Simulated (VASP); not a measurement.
# BaTiO3 (Pm-3m) in VASP: further runs

Runs on BaTiO3. Level: PBE+D3(BJ). Tasks: relaxation of cell and atoms, electrostatic potential.

Program: VASP 6.6.1. These are calculated values, not measurements. Logs are shortened: lines on timing, memory, paths and dates and some standing lists are left out, and cuts for length are marked.

## (1) Starting point

Symmetry: Pm-3m, No. 221, cubic system. Conventional cell: a = 3.990 Å, b = 3.990 Å, c = 3.990 Å, α = 90.00°, β = 90.00°, γ = 90.00°. Ba (site symmetry m-3m) has 12 O at 2.82 Å as nearest neighbours. Around Ti (site symmetry m-3m) lie 6 O at 2.00 Å. O (site symmetry 4/mmm) has 2 Ti at 2.00 Å as nearest neighbours.

The cell was built by a generator and needn't be a form met in nature.

## (2) Relaxation of cell and atoms, PBE+D3(BJ)

The input, INCAR:

```
SYSTEM = BaTiO3
PREC     = Accurate       ! precision mode
ENCUT    = 600            ! plane-wave cutoff, eV
EDIFF    = 1E-6           ! SCF threshold, eV
ISMEAR   = 0              ! smearing method
SIGMA    = 0.02           ! smearing width, eV
LREAL    = .False.        ! projectors in reciprocal space
LASPH    = .True.         ! aspherical terms in the spheres
NELM     = 120            ! most SCF steps
ALGO     = Normal         ! electronic algorithm
ISIF     = 3              ! what is computed and relaxed
LWAVE    = .False.        ! write WAVECAR
LCHARG   = .False.        ! write CHGCAR
GGA      = PE             ! functional
IVDW     = 12             ! dispersion correction
IBRION   = 2              ! ionic algorithm
NSW      = 60             ! ionic steps
EDIFFG   = -0.005         ! ionic threshold
KPAR     = 2
```

The input, KPOINTS:

```
Automatic mesh
0
Gamma
  8 8 8
  0 0 0
```

The input, POSCAR:

```
BaTiO3
1.0
    3.9900000000      0.0000000000      0.0000000000
    0.0000000000      3.9900000000      0.0000000000
    0.0000000000      0.0000000000      3.9900000000
Ba Ti O
1 1 3
Direct
    0.0000000000      0.0000000000      0.0000000000
    0.5000000000      0.5000000000      0.5000000000
    0.5000000000      0.5000000000      0.0000000000
    0.0000000000      0.5000000000      0.5000000000
    0.5000000000      0.0000000000      0.5000000000
```

Potentials or basis: VASP PAW PBE potentials, release 64 (Ba_sv, Ti_sv, O).

Run with:

```console
$ cat potpaw_PBE.64/Ba_sv/POTCAR potpaw_PBE.64/Ti_sv/POTCAR potpaw_PBE.64/O/POTCAR > POTCAR
$ mpirun -np 2 vasp_std > vasp.out
```

OUTCAR:

```text
SYSTEM = BaTiO3
   PREC = Accurate
   ENCUT = 600
   EDIFF = 1E-6
   ISMEAR = 0
   LREAL = .False.
   LASPH = .True.
   NELM = 120
   ISIF = 3
   GGA = PE
   IVDW = 12
   IBRION = 2
   NSW = 60
   EDIFFG = -0.005
 IVDW          = 12

 ion  position               nearest neighbor table
   1  0.000  0.000  0.000-   3 2.82   4 2.82   5 2.82   4 2.82   5 2.82   3 2.82   4 2.82   4 2.82
                             3 2.82   5 2.82   5 2.82   3 2.82   2 3.46   2 3.46   2 3.46   2 3.46
   2  0.500  0.500  0.500-   3 2.00   4 2.00   5 2.00   3 2.00   5 2.00   4 2.00   1 3.46   1 3.46
                             1 3.46   1 3.46   1 3.46   1 3.46   1 3.46   1 3.46
   3  0.500  0.500  0.000-   2 2.00   2 2.00   1 2.82   1 2.82   1 2.82   1 2.82
   4  0.000  0.500  0.500-   2 2.00   2 2.00   1 2.82   1 2.82   1 2.82   1 2.82
   5  0.500  0.000  0.500-   2 2.00   2 2.00   1 2.82   1 2.82   1 2.82   1 2.82

  LATTYP: Found a simple cubic cell.
 ALAT       =     3.9900000000

  Lattice vectors:

 A1 = (   3.9900000000,   0.0000000000,   0.0000000000)
 A2 = (   0.0000000000,   3.9900000000,   0.0000000000)
 A3 = (   0.0000000000,   0.0000000000,   3.9900000000)

Analysis of symmetry for initial positions (statically):
=====================================================================
 Subroutine PRICEL returns:
 Original cell was already a primitive cell.

 Routine SETGRP: Setting up the symmetry group for a
 simple cubic supercell.

 Subroutine GETGRP returns: Found 48 space group operations
 (whereof 48 operations were pure point group operations)
 out of a pool of 48 trial point group operations.

The static configuration has the point symmetry O_h .

Analysis of symmetry for dynamics (positions and initial velocities):
=====================================================================
 Subroutine PRICEL returns:
 Original cell was already a primitive cell.

 Routine SETGRP: Setting up the symmetry group for a
 simple cubic supercell.

 Subroutine GETGRP returns: Found 48 space group operations
 (whereof 48 operations were pure point group operations)
 out of a pool of 48 trial point group operations.

The dynamic configuration has the point symmetry O_h .

 Subroutine INISYM returns: Found 48 space group operations
 (whereof 48 operations are pure point group operations),
 and found     1 'primitive' translations

----------------------------------------------------------------------------------------

                                     Primitive cell

  volume of cell :      63.5212

  direct lattice vectors                    reciprocal lattice vectors
     3.990000000  0.000000000  0.000000000     0.250626566  0.000000000  0.000000000
     0.000000000  3.990000000  0.000000000     0.000000000  0.250626566  0.000000000
     0.000000000  0.000000000  3.990000000     0.000000000  0.000000000  0.250626566

  length of vectors
     3.990000000  3.990000000  3.990000000     0.250626566  0.250626566  0.250626566

  position of ions in fractional coordinates (direct lattice)
     0.000000000  0.000000000  0.000000000
     0.500000000  0.500000000  0.500000000
     0.500000000  0.500000000  0.000000000
     0.000000000  0.500000000  0.500000000
     0.500000000  0.000000000  0.500000000

  ion indices of the primitive-cell ions
   primitive index   ion index
                 1           1
                 2           2
                 3           3
                 4           4
                 5           5

----------------------------------------------------------------------------------------

 KPOINTS: Automatic mesh

Automatic generation of k-mesh.
 Grid dimensions read from file:
 generate k-points for:    8    8    8

 Generating k-lattice:

  Cartesian coordinates                     Fractional coordinates (reciprocal lattice)
     0.031328321  0.000000000  0.000000000     0.125000000  0.000000000  0.000000000
     0.000000000  0.031328321  0.000000000     0.000000000  0.125000000  0.000000000
     0.000000000  0.000000000  0.031328321     0.000000000  0.000000000  0.125000000

  Length of vectors
     0.031328321  0.031328321  0.031328321

  Shift w.r.t. Gamma in fractional coordinates (k-lattice)
     0.000000000  0.000000000  0.000000000

 Subroutine IBZKPT returns following result:
 ===========================================

 Found     35 irreducible k-points:

 Following reciprocal coordinates:
            Coordinates               Weight
  0.000000  0.000000  0.000000      1.000000
  0.125000  0.000000  0.000000      6.000000
  0.250000  0.000000  0.000000      6.000000
  0.375000  0.000000  0.000000      6.000000
  0.500000  0.000000  0.000000      3.000000
  0.125000  0.125000  0.000000     12.000000
[... 16 lines left out ...]
  0.375000  0.375000  0.125000     24.000000
  0.500000  0.375000  0.125000     24.000000
 [... further k-points ...]
   k-points           NKPTS =     35   k-points in BZ     NKDIM =     35   number of bands    NBANDS=     24
   number of dos      NEDOS =    301   number of ions     NIONS =      5
   total plane-waves  NPLWV =  32768
   dimension x,y,z NGX =    32 NGY =   32 NGZ =   32
   dimension x,y,z NGXF=    64 NGYF=   64 NGZF=   64
   ions per type =               1   1   3
   NGX,Y,Z   is equivalent  to a cutoff of  13.33, 13.33, 13.33 a.u.
   NGXF,Y,Z  is equivalent  to a cutoff of  26.67, 26.67, 26.67 a.u.
 SYSTEM =  BaTiO3
   PREC   = accura    normal or accurate (medium, high low for compatibility)
   ISTART =      0    job   : 0-new  1-cont  2-samecut
   ICHARG =      2    charge: 1-file 2-atom 10-const
   ISPIN  =      1    spin polarized calculation?
   LNONCOLLINEAR =      F non collinear calculations
   LSORBIT =      F    spin-orbit coupling
   LASPH  =      T    aspherical Exc in radial PAW
   ENCUT  =  600.0 eV  44.10 Ry    6.64 a.u.   7.97  7.97  7.97*2*pi/ulx,y,z
   NELM   =    120;   NELMIN=  2; NELMDL= -5     # of ELM steps
   EDIFF  = 0.1E-05   stopping-criterion for ELM
   LREAL  =      F    real-space projection
   EDIFFG = -.5E-02   stopping-criterion for IOM
   NSW    =     60    number of steps for IOM
   IBRION =      2    ionic relax: 0-MD 1-quasi-New 2-CG
   NFREE  =      1    steps in history (QN), initial steepest desc. (CG)
   ISIF   =      3    stress and relaxation
   ISYM   =      2    0-nonsym 1-usesym 2-fastsym
   POTIM  = 0.5000    time-step for ionic-motion
   TEBEG  =    0.0;   TEEND  =   0.0 temperature during run
   PSTRESS=    0.0 pullay stress
   NELECT =      40.0000    total number of electrons
   NUPDOWN=      -1.0000    fix difference up-down
   EMIN   =  10.00;   EMAX   =-10.00  energy-range for DOS
   EFERMI =   0.00;   METHOD = LEGACY
   ISMEAR =     0;   SIGMA  =   0.02  broadening in eV -4-tet -1-fermi 0-gaus
   EFERMI_NEDOS =   21; number of points for ismear=-14 and -15
   IALGO  =     38    algorithm
   IMIX   =      4    mixing-type and parameters
     AMIX     =   0.40;   BMIX     =  1.00
     AMIX_MAG =   1.60;   BMIX_MAG =  1.00
  volume/ion in A,a.u.               =      12.70        85.73
  Fermi-wavevector in a.u.,A,eV,Ry     =   1.403208  2.651678 26.789757  1.968992
  Thomas-Fermi vector in A             =   2.525892
   LORBIT       =      0    0 simple, 1 ext, 2 COOP (PROOUT), +10 PAW based schemes
   GGA     = PE    functional components
   LHFCALC =     F    Hartree Fock is set to
   AEXX    =    0.0000 exact exchange contribution
   IVDW    =    12    specifies the selected vdW correction
   LEPSILON=     F    determine dielectric tensor
   LRPA    =     F    only Hartree local field effects (RPA)
 conjugate gradient relaxation of ions
 non-spin polarized calculation
 Gauss-broadening in eV      SIGMA  =   0.02
  energy-cutoff  :      600.00
  volume of cell :       63.52
 maximum number of plane-waves:      2176
 NGX is ok and might be reduce to    32
   NGX = 15   NGY = 15   NGZ = 15

--------------------------------------- Ionic step        1  -------------------------------------------

 number of electron      39.9999990 magnetization

 Free energy of the ion-electron system (eV)
  ---------------------------------------------------
  ext. energy  EPLUGINS =         0.00000000
  ---------------------------------------------------
  free energy    TOTEN  =       -39.95510202 eV

  energy without entropy =      -39.95510202  energy(sigma->0) =      -39.95510202

------------------------ aborting loop because EDIFF is reached ----------------------------------------

 Edisp (eV)   -1.33737

 E8    (eV) :    -0.6081

  FORCE on cell =-STRESS in cart. coord.  units (eV):
  Direction    XX          YY          ZZ          XY          YZ          ZX
  --------------------------------------------------------------------------------------
  -------------------------------------------------------------------------------------
  Total       0.78940     0.78940     0.78940     0.00000    -0.00000     0.00000
  in kB      19.91093    19.91093    19.91093     0.00000    -0.00000     0.00000
  external pressure =       19.91 kB  Pullay stress =        0.00 kB
[... 67 lines left out ...]
  energy  without entropy=      -41.2925184899  energy(sigma->0) =      -41.29251849

--------------------------------------- Ionic step        3  -------------------------------------------

 number of electron      39.9999998 magnetization

 Free energy of the ion-electron system (eV)
  ---------------------------------------------------
  ext. energy  EPLUGINS =         0.00000000
  ---------------------------------------------------
  free energy    TOTEN  =       -39.97497030 eV

  energy without entropy =      -39.97497030  energy(sigma->0) =      -39.97497030

 E-fermi :   3.9965     XC(G=0): -11.2496

 val. band max:        3.8172487061   @ k =   0.5000   0.5000   0.5000
 cond. band min:       5.5593602864   @ k =   0.0000   0.0000   0.0000
 fundamental gap:      1.7421115803
 Fermi energy:         3.9965386275

 k-point     1 :       0.0000    0.0000    0.0000
  band No.  band energies     occupation
      1     -52.8281      2.00000
      2     -29.0383      2.00000
      3     -29.0383      2.00000
      4     -29.0383      2.00000
      5     -20.9990      2.00000
      6     -13.0718      2.00000
[... 637 lines left out ...]
     23       7.6410      0.00000
     24       9.0033      0.00000

 [... further k-points ...]

------------------------ aborting loop because EDIFF is reached ----------------------------------------

 Edisp (eV)   -1.32191

 E8    (eV) :    -0.6010

  FORCE on cell =-STRESS in cart. coord.  units (eV):
  Direction    XX          YY          ZZ          XY          YZ          ZX
  --------------------------------------------------------------------------------------
  -------------------------------------------------------------------------------------
  Total       0.00352     0.00352     0.00352    -0.00000    -0.00000     0.00000
  in kB       0.08787     0.08787     0.08787    -0.00000    -0.00000     0.00000
  external pressure =        0.09 kB  Pullay stress =        0.00 kB
[... 20 lines left out ...]
  FREE ENERGIE OF THE ION-ELECTRON SYSTEM (eV)
  ---------------------------------------------------
  free  energy   TOTEN  =       -41.2968766783 eV

  energy  without entropy=      -41.2968766783  energy(sigma->0) =      -41.29687668

 reached required accuracy - stopping structural energy minimisation
```

It took 54 s on 2 MPI ranks of Intel Xeon Platinum 8259CL at 2.50GHz (Skylake/Cascade Lake), shared host; peak memory 0.23 GiB.

Results:

| Property | Result |
| --- | --- |
| Free energy | -41.2969 eV |
| Relaxed volume | 12.85 Å³/atom |
| Relaxed cell | a = 4.005 Å, b = 4.005 Å, c = 4.005 Å, α = 90.00°, β = 90.00°, γ = 90.00° |
| Space group after relaxing (to 0.05 Å) | Pm-3m (No. 221) |
| Energy gained by relaxing | 0.9 meV/atom |
| Ionic steps | 3 |
| Pressure after relaxing | 0.0 GPa |
| Band gap on the k mesh | 1.74 eV, indirect (least direct gap 1.89 eV) |
| Dispersion energy per atom | -0.264 eV |

Step by step:
| step | energy change (eV) | largest force (eV/Å) | pressure (GPa) | volume (Å³) |
| --- | --- | --- | --- | --- |
| 1 | 0.0000 | 0.0000 | 1.99 | 63.52 |
| 2 | 0.0000 | 0.0000 | -1.88 | 64.98 |
| 3 | -0.0044 | 0.0000 | 0.01 | 64.25 |

Final structure:
```xyz
5
Lattice="4.0051 0.0000 0.0000 0.0000 4.0051 0.0000 0.0000 0.0000 4.0051" Properties=species:S:1:pos:R:3 pbc="T T T"
Ba    0.0000    0.0000    0.0000
Ti    2.0026    2.0026    2.0026
O     2.0026    2.0026    0.0000
O     0.0000    2.0026    2.0026
O     2.0026    0.0000    2.0026
```

Caveat: spin-orbit coupling is left out, which moves the levels of the heavy elements. A k mesh can miss the band edges.

## (3) Electrostatic potential, PBE+D3(BJ)

This run uses another cell than the first one, of 12.85 Å³/atom, 1.011 times its volume.

The input, INCAR:

```
PREC = Accurate ; ENCUT = 520
EDIFF = 1E-6 ; ISMEAR = 0
SIGMA = 0.02 ; LREAL = False
LASPH = True ; NELM = 80
ALGO = Normal ; ISIF = 2
LWAVE = False ; LCHARG = True
GGA = PE ; IVDW = 12
LVHAR = True ; KPAR = 2
```

The input, KPOINTS:

```
Automatic mesh
0
Gamma
  8 8 8
```

The input, POSCAR:

```
BaTiO3                                  
1.0
    4.0051101006     -0.0000000000      0.0000000000
    0.0000000000      4.0051101006      0.0000000000
   -0.0000000000     -0.0000000000      4.0051101006
  Ba              Ti              O             
     1     1     3
Direct
     0.0000000000000000    0.0000000000000000    0.0000000000000000
     0.5000000000000000    0.5000000000000000    0.5000000000000000
     0.5000000000000000    0.5000000000000000    0.0000000000000000
     0.0000000000000000    0.5000000000000000    0.5000000000000000
     0.5000000000000000    0.0000000000000000    0.5000000000000000
```

Potentials or basis: VASP PAW PBE potentials, release 64 (Ba_sv, Ti_sv, O).

Run with:

```console
$ cat potpaw_PBE.64/Ba_sv/POTCAR potpaw_PBE.64/Ti_sv/POTCAR potpaw_PBE.64/O/POTCAR > POTCAR
$ mpirun -np 2 vasp_std > vasp.out
```

OUTCAR:

```text
PREC = Accurate
   ENCUT = 520
   EDIFF = 1E-6
   ISMEAR = 0
   LREAL = False
   LASPH = True
   NELM = 80
   ISIF = 2
   GGA = PE
   IVDW = 12
 IVDW          = 12

 ion  position               nearest neighbor table
   1  0.000  0.000  0.000-   3 2.83   4 2.83   5 2.83   4 2.83   5 2.83   3 2.83   4 2.83   4 2.83
                             3 2.83   5 2.83   5 2.83   3 2.83   2 3.47   2 3.47   2 3.47   2 3.47
   2  0.500  0.500  0.500-   3 2.00   4 2.00   5 2.00   3 2.00   5 2.00   4 2.00   1 3.47   1 3.47
                             1 3.47   1 3.47   1 3.47   1 3.47   1 3.47   1 3.47
   3  0.500  0.500  0.000-   2 2.00   2 2.00   1 2.83   1 2.83   1 2.83   1 2.83
   4  0.000  0.500  0.500-   2 2.00   2 2.00   1 2.83   1 2.83   1 2.83   1 2.83
   5  0.500  0.000  0.500-   2 2.00   2 2.00   1 2.83   1 2.83   1 2.83   1 2.83

  LATTYP: Found a simple cubic cell.
 ALAT       =     4.0051101006

  Lattice vectors:

 A1 = (   4.0051101006,   0.0000000000,   0.0000000000)
 A2 = (   0.0000000000,   4.0051101006,   0.0000000000)
 A3 = (   0.0000000000,   0.0000000000,   4.0051101006)

Analysis of symmetry for initial positions (statically):
=====================================================================
 Subroutine PRICEL returns:
 Original cell was already a primitive cell.
[... 183 lines left out ...]
 Fermi energy:         3.9976358810

 k-point     1 :       0.0000    0.0000    0.0000
  band No.  band energies     occupation
      1     -52.8274      2.00000
      2     -29.0372      2.00000
      3     -29.0372      2.00000
      4     -29.0372      2.00000
      5     -20.9992      2.00000
      6     -13.0698      2.00000
[... 637 lines left out ...]
     23       7.6419      0.00000
     24       9.0043      0.00000

 [... further k-points ...]

------------------------ aborting loop because EDIFF is reached ----------------------------------------

 Edisp (eV)   -1.32191

 E8    (eV) :    -0.6010

  FORCE on cell =-STRESS in cart. coord.  units (eV):
  Direction    XX          YY          ZZ          XY          YZ          ZX
  --------------------------------------------------------------------------------------
  -------------------------------------------------------------------------------------
  Total       0.06992     0.06992     0.06992     0.00000     0.00000    -0.00000
  in kB       1.74363     1.74363     1.74363     0.00000     0.00000    -0.00000
  external pressure =        1.74 kB  Pullay stress =        0.00 kB

 VOLUME and BASIS-vectors are now :
 -----------------------------------------------------------------------------
  energy-cutoff  :      520.00
  volume of cell :       64.25
      direct lattice vectors                 reciprocal lattice vectors
     4.005110101  0.000000000  0.000000000     0.249681026  0.000000000  0.000000000
     0.000000000  4.005110101  0.000000000     0.000000000  0.249681026  0.000000000
     0.000000000  0.000000000  4.005110101     0.000000000  0.000000000  0.249681026

 POSITION                                       TOTAL-FORCE (eV/Angst)
 -----------------------------------------------------------------------------------
      0.00000      0.00000      0.00000         0.000000      0.000000      0.000000
      2.00256      2.00256      2.00256         0.000000      0.000000      0.000000
      2.00256      2.00256      0.00000         0.000000      0.000000      0.000000
      0.00000      2.00256      2.00256         0.000000      0.000000      0.000000
      2.00256      0.00000      2.00256         0.000000      0.000000      0.000000
 -----------------------------------------------------------------------------------
    total drift:                                0.000000      0.000000     -0.000000

  FREE ENERGIE OF THE ION-ELECTRON SYSTEM (eV)
  ---------------------------------------------------
  free  energy   TOTEN  =       -41.2917674578 eV

  energy  without entropy=      -41.2917674578  energy(sigma->0) =      -41.29176746
```

stdout:

```text
POSCAR found type information on POSCAR BaTiO
 POSCAR found :  3 types and       5 ions
 scaLAPACK will be used
 LDA part: xc-table for (Slater+PW92), standard interpolation
 POSCAR, INCAR and KPOINTS ok, starting setup
 FFT: planning ... GRIDC
 FFT: planning ... GRID_SOFT
 FFT: planning ... GRID
 WAVECAR not read
 entering main loop
```

Wall time 27 s (2 MPI ranks of Intel Xeon Platinum 8259CL at 2.50GHz (Skylake/Cascade Lake), shared host); peak memory 0.21 GiB.

What came out:

```yaml
Free_energy: -41.2918 eV
Pressure: 0.2 GPa
Band_gap_on_the_k_mesh: 1.74 eV, indirect (least direct gap 1.89 eV)
Dispersion_energy_per_atom: -0.264 eV
```

Levels at points of the mesh, in eV from the valence-band top:
```csv
k point,band 17,band 18,band 19,band 20,band 21,band 22,band 23,band 24
"(0.00, 0.00, 0.00)",-1.09,-0.15,-0.15,-0.15,1.74,1.74,1.74,3.89
"(0.50, 0.00, 0.00)",-1.83,-1.83,-0.71,-0.71,1.90,3.47,3.47,3.90
"(0.50, 0.50, 0.00)",-1.72,-0.87,-0.87,-0.09,3.48,3.48,3.90,4.74
"(0.50, 0.50, 0.50)",-2.41,0.00,0.00,0.00,4.15,4.15,4.15,6.72
```

Caveat: spin-orbit coupling is left out, which moves the levels of the heavy elements.
